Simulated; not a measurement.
```
Al As
1.0
     0.00000    2.74284    2.74284
     2.74284    0.00000    2.74284
     2.74284    2.74284    0.00000
Al As
1 1
Cartesian
  0.0000 0.0000 0.0000
  1.3714 1.3714 1.3714
```

RPA correlation and exact exchange on PBE orbitals, hard PAW set made for 700 eV; 4×4×4 mesh, wave cutoff 700 eV, correlation extrapolated to infinite response cutoff from cutoffs up to 280 eV, 26 electrons, all correlated, 282 empty bands, long-wavelength term: optical limit. The band count ends below the top response cutoff.

The cell is then scaled evenly to 1.128 times this volume.

Energy change of the cell: PBE -0.193 eV (mean pressure +5.9 GPa); the Hartree-Fock expression on these orbitals -0.219 eV (mean pressure +6.7 GPa).

Task: What change follows for RPA correlation and the RPA total?

Result: RPA correlation: +0.110 eV (mean pressure -3.4 GPa). The RPA total: -0.108 eV (mean pressure +3.3 GPa).

The program warned that its long-wavelength term hit its cap. This ran on a trial build of the method. The cell is a model at fixed atoms and needn't be the relaxed known crystal. Spin-orbit coupling is left out. The correlation step scatters with the plane-wave count, here by about 0.01 eV. The mesh is coarse, so these steps aren't converged.
